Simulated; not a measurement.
An input:

```yaml
crystal:
  lattice:
    - [-1.7988698422, 2.1911120792, 1.606328766]
    - [2.1911120792, -1.7988698422, 1.606328766]
    - [3.6324965332, 3.6324965332, -0.8879363906]
  atoms:
    - { symbol: Zr, position: [0.0416033148, 0.9583966852, 1.0] }
    - { symbol: Zr, position: [0.7083966852, 0.2916033148, 0.5] }
hamiltonian:
  xc: rpbe
  pseudopotentials:
    kind: paw
    paw:
      Zr: "pseudopotentials/Zr.paw"
basis:
  ecutwfc: 420
  fft_grid_basis: typed
kpoints:
  mp_grid: { grid: [18, 18, 10], shift: [0, 0, 0] }
magnetization:
  spin_polarized: false
scf:
  occupations: { method: fermi_dirac, width: 0.1 }
```

and its output:

```
Engine: dft, x86_64-unknown-linux-gnu
Pseudopotentials: kind: paw
Pseudopotential: Zr, paw, valence charge 12, recommended cutoff 420 eV (normal) 
Functional definition: RPBE
  parameter kappa = 0.804
  parameter beta = 0.06672455060314922
  exchange = rpbe_x(kappa = kappa, mu = beta*pi^2/3)
  correlation = pbe_c(beta = beta)
Crystal: 2 atoms, lattice volume = 47.953 Å³
Basis set: ecut = 420 eV, 965 PW (Γ)
Bands: 16, of which v1, the nominal top of the filled ones, is band 12 counted from 1 (11 counted from 0)
Symmetry: 4 space group operations
Space group: C2/c (ITA 15), of the structure as read, at distance tolerance 3.6e-5 Å
k-points: 866 of 3240
Non-local potential: Zr, projectors of the file, l = 0: 3, l = 1: 2, l = 2: 2, l = 3: 2
PAW form: soft (Blöchl's): semilocal exchange-correlation on the pseudo side does not see the compensation charge
PAW frozen core: Zr, regenerated for the run's functional, and the local potential with it (the file was generated under x = pbe(κ = 0.804, μ = 0.2195149727645171), c = pbe(β = 0.06672455060314922))
PAW one-centre angular grid: Zr, 590 points (default); XC on 64 Gauss nodes
Initial density: superposition of atomic densities (neutral atoms: chi_scale 0, normalization atom), corrected by the library's trained network
Initial wavefunctions: pseudopotential atomic-orbital guess
Functional: x = rpbe, c = pbe(β = 0.06672455060314922)
SCF iter   1: F=—  HF=-8381.368934 eV  |F-HF|=—  |Δ(HF+E_count)|=         —  Δρ=3.39e-3  dr2=2.51e-3  ethr=1.77e-3  ⟨swp⟩=4.7  Hψ=58735  notcnv=0
SCF iter   2: F=—  HF=-8381.368461 eV  |F-HF|=—  |Δ(HF+E_count)|=   4.73e-4  Δρ=2.05e-3  dr2=1.03e-3  ethr=1.05e-5  ⟨swp⟩=2.8  Hψ=29198  notcnv=0
SCF iter   3: F=—  HF=-8381.368959 eV  |F-HF|=—  |Δ(HF+E_count)|=   4.98e-4  Δρ=3.19e-4  dr2=4.05e-5  ethr=4.27e-6  ⟨swp⟩=2.3  Hψ=20487  notcnv=0
SCF iter   4: F=—  HF=-8381.368952 eV  |F-HF|=—  |Δ(HF+E_count)|=   7.07e-6  Δρ=8.81e-5  dr2=3.63e-6  ethr=1.69e-7  ⟨swp⟩=2.9  Hψ=24352  notcnv=0
iter 5 did not close the SCF: its close was put off for the readings that it lacked (scf_convergence_deferred on its scf_iter line)
SCF iter   5: F=-8381.368952 eV  HF=-8381.368952 eV  |F-HF|=9.33e-9  |Δ(HF+E_count)|=   1.98e-7  Δρ=1.75e-5  dr2=9.36e-8  ethr=1.51e-8  ⟨swp⟩=2.5  Hψ=21803  notcnv=0
SCF iter   6: F=-8381.368952 eV  HF=-8381.368952 eV  |F-HF|=1.56e-9  |Δ(HF+E_count)|=   1.19e-8  Δρ=3.51e-6  dr2=4.68e-9  ethr=3.90e-10  ⟨swp⟩=1.0  Hψ=42599  notcnv=0
SCF 1 converged in 6 iterations: F = -8381.368952 eV  dr2 = 4.68e-9
SCF converged after 6 iterations
Free energy (F): -8381.368952 eV
Harris-Foulkes:  -8381.368952 eV  (|F-HF|=1.56e-9)
Internal energy: -8381.298154 eV  (E = F + TS)
E sigma→0 (E₀):  -8381.333553 eV
Entropy (-TS):   -0.070798 eV (-35.399 meV/atom)
Fermi energy:    13.596189 eV
--- Per-component energies (eV) ---
  E_band       = -204.037756
  E_kinetic    = 663.636302
  E_local      = -1279.405177  (includes V_loc(G=0)·N_el)
  E_nonlocal   = 159.130908
  E_hartree    = 396.263311
  E_xc         = -322.924374
  E_vxc        = -380.494348  (∫ρ·V_xc dr)
  E_paw        = -5921.114661  (= ΣΔE_a)
  E_vpaw       = -159.430252  (= ΣTr[D̂ρ^β])
  E_aug_tail   = 0.000049  (compensation charges beyond the density's cutoff)
  E_ewald      = -2076.729257
  E_core_change = -0.155255  (= ΣΔE_core)
  E_smearing   = -0.070798  (= −TS)
  E_closure    = 0.000000  (closes the sum)
  Σ components = -8381.368952   (vs F -8381.368952, Δ=0.00e0)
```

Time and hardware: the run behind this (2 atoms in its input) took 6.9 s of wall time on 2 threads of Intel Xeon 6975P-C (Granite Rapids). The host was shared, so the time is rough. The program was a development build.
